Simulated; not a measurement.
**Polymorphs of Sr2ZrO3**

All numbers below come from an electronic-structure code, DFT PBE, scalar-relativistic, plane waves, PAW. All cells share a 420 eV cutoff and Γ-centred k meshes spaced at most about 0.3 Å⁻¹ (about 0.25 or finer for metals, 2π included). Spin is collinear in cells that carry moments; the others ran without spin or lost their moments.

Energies over the elements count from the elements' standard structures at the same level (O₂ as a molecule), with no fitted energy shifts.

All energies are static (0 K, no zero-point motion). The comparison covers the computed candidates alone. The magnetic state reached may not be the lowest.

Invented guesses were relaxed alike, and ends that match in structure, energy and magnetic state were merged. ΔE counts from the first row. Coordination counts O atoms around Sr and Zr (those within 1.25 times the shortest such distance or 1.15 times the sum of covalent radii; a plus sign parts nearer from farther groups; the shortest distance is added where it is long for a bond). The ends were matched against large subsets of the Crystallography Open Database and the Materials Project, so a missing match doesn't prove that a structure is unreported.

```csv
#,reached from,type and space group,atoms,Å³/atom,coordination,ΔE (meV/atom),gap on mesh (eV),moments,in databases
1,Sn2Pd3Au type (P-3m1),P-3m1 (No. 164),6,15.1,"Sr 6, Zr 6",0,0.00,none,no match
2,Er2GeRh3 type (R-3m),R-3m (No. 166),6,16.4,"Sr 3, Zr 6",405,0.00,"parallel, 0.2 μB",no match
3,random cell,Cmmm (No. 65),6,38.2,"Sr 1+2, Zr 2",836,0.00,none,no match
4,TmCo3B2 type (P6/mmm),P6/mmm (No. 191),6,19.2,"Sr 6, Zr 12 from 3.6 Å",1264,0.00,"parallel, 1.0 μB",no match
```

The lowest: Space group P-3m1 (No. 164), trigonal, a = 3.474 Å, c = 8.692 Å. Around Sr lie 6 O at 2.53–2.59 Å and 3 Zr at 3.45 Å; Zr is surrounded by 6 O at 2.32 Å and 6 Sr at 3.45 Å; O on a site of symmetry 3m has 3 Zr at 2.32 Å and 3 Sr at 2.59 Å; O on a site of symmetry -3m is surrounded by 6 Sr at 2.53 Å. Its energy over the elements is −2.50 eV/atom. It lies below the elements, which doesn't yet make it stable against other compounds or structures. An observed structure of this formula, if there is one, may be missing.

```xyz
6
Lattice="3.4736 0.0000 0.0000 -1.7368 3.0083 0.0000 0.0000 0.0000 8.6920" Properties=species:S:1:pos:R:3 pbc="T T T"
Sr    0.0000    2.0055    1.5369
Sr    1.7368    1.0028    7.1551
Zr    0.0000    0.0000    4.3460
O     0.0000    2.0055    5.5086
O     1.7368    1.0028    3.1834
O     0.0000    0.0000    0.0000
```

The second: Space group R-3m (No. 166), trigonal, a = 6.036 Å, c = 9.347 Å. Sr is surrounded by 3 O at 2.35 Å, 1 Sr at 3.07 Å, 1 Zr at 3.14 Å, 6 O at 3.39 Å, 3 Zr at 3.49 Å and 3 Sr at 3.49 Å; Zr is surrounded by 6 O at 2.34 Å, 2 Sr at 3.14 Å and 6 Sr at 3.49 Å; O is surrounded by 2 Zr at 2.34 Å and 2 Sr at 2.35 Å. Counting O atoms around Sr and Zr, the first has Sr 6, Zr 6 and the second has Sr 3, Zr 6. Cells relaxed within their symmetry can be saddle points.

```cif
data_structure
_symmetry_space_group_name_H-M 'R-3m:H'
_symmetry_Int_Tables_number 166
_cell_length_a 6.0364
_cell_length_b 6.0364
_cell_length_c 9.3467
_cell_angle_alpha 90.000
_cell_angle_beta 90.000
_cell_angle_gamma 120.000
_cell_volume 294.95
loop_
_atom_site_label
_atom_site_type_symbol
_atom_site_symmetry_multiplicity
_atom_site_Wyckoff_symbol
_atom_site_fract_x
_atom_site_fract_y
_atom_site_fract_z
_atom_site_occupancy
Sr1 Sr 6 c 0.33333 0.66667 0.33109 1
Zr1 Zr 3 a 0.00000 0.00000 0.00000 1
O1 O 9 d 0.16667 0.33333 0.83333 1
```

Some candidate types were left out of the draw beforehand, so a known form may be missing.
